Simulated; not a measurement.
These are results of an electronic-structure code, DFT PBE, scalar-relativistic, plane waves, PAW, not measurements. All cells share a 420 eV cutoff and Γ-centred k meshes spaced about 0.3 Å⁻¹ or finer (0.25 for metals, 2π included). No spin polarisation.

All energies are static (0 K, no zero-point motion).

Compare these two cells of BeZn₃Se₄, each relaxed at this level.

A.

Space group I-42m (No. 121). a = 5.595 Å, b = 5.595 Å, c = 11.155 Å, α = 90.00°, β = 90.00°, γ = 90.00°
```json
{"atom": "Be", "site": "2a", "symmetry": "-42m", "x": "0.0000", "y": "0.0000", "z": "0.0000"}
{"atom": "Zn", "site": "4d", "symmetry": "-4..", "x": "0.5000", "y": "0.0000", "z": "0.2500"}
{"atom": "Zn", "site": "2b", "symmetry": "-42m", "x": "0.5000", "y": "0.5000", "z": "0.0000"}
{"atom": "Se", "site": "8i", "symmetry": "..m", "x": "0.7671", "y": "0.2329", "z": "0.1180"}
```

B.

Space group P-4m2 (No. 115). a = 3.941 Å, b = 3.941 Å, c = 11.285 Å, α = 90.00°, β = 90.00°, γ = 90.00°
| atom | site | symmetry | x | y | z |
| --- | --- | --- | --- | --- | --- |
| Be | 1a | -4m2 | 0.0000 | 0.0000 | 0.0000 |
| Zn | 2f | 2mm. | 0.5000 | 0.5000 | 0.7619 |
| Zn | 1d | -4m2 | 0.0000 | 0.0000 | 0.5000 |
| Se | 2g | 2mm. | 0.5000 | 0.0000 | 0.8940 |
| Se | 2g | 2mm. | 0.5000 | 0.0000 | 0.3690 |

**Question.** Which would you expect to be lower, and how large is the difference?

**Answer.** A is lower, by 13 meV/atom. A has Be and Zn ordered on zinc blende sites, space group I-42m (No. 121), 21.8 Å³/atom and a gap of 1.74 eV on its mesh; B has Be and Zn ordered on zinc blende sites, space group P-4m2 (No. 115), 21.9 Å³/atom and a gap of 1.63 eV. In A, around Be lie 4 Se at 2.26 Å; Zn on a site of symmetry -4 is surrounded by 4 Se at 2.47 Å; around Se lie 1 Be at 2.26 Å and 3 Zn at 2.47–2.49 Å; 1 more site not described. In B, Be is surrounded by 4 Se at 2.31 Å; Zn on a site of symmetry 2mm is surrounded by 4 Se at 2.46–2.47 Å; Se on its first site has 2 Be at 2.31 Å and 2 Zn at 2.47 Å; 2 more sites not described. Both come from trial cells of a structure search.

Kohn–Sham gaps at this level usually fall short of measured ones. With atoms moved at random, A came back. B had no clear such test and can be a saddle point.

Run times: of two of the runs behind this (PBE cell relaxation; inputs of 8 atoms), the shorter took 3.9 min of wall time and the longer 4.1 min, on one thread of Intel Xeon at 2.7 GHz. Launch command: `dft run input.yaml --threads 1 --pin off --max-ram 2560MiB --backend cpu --events-out ev --progress --plain --runs-dir out`. The hosts were shared, and the program was a development build.
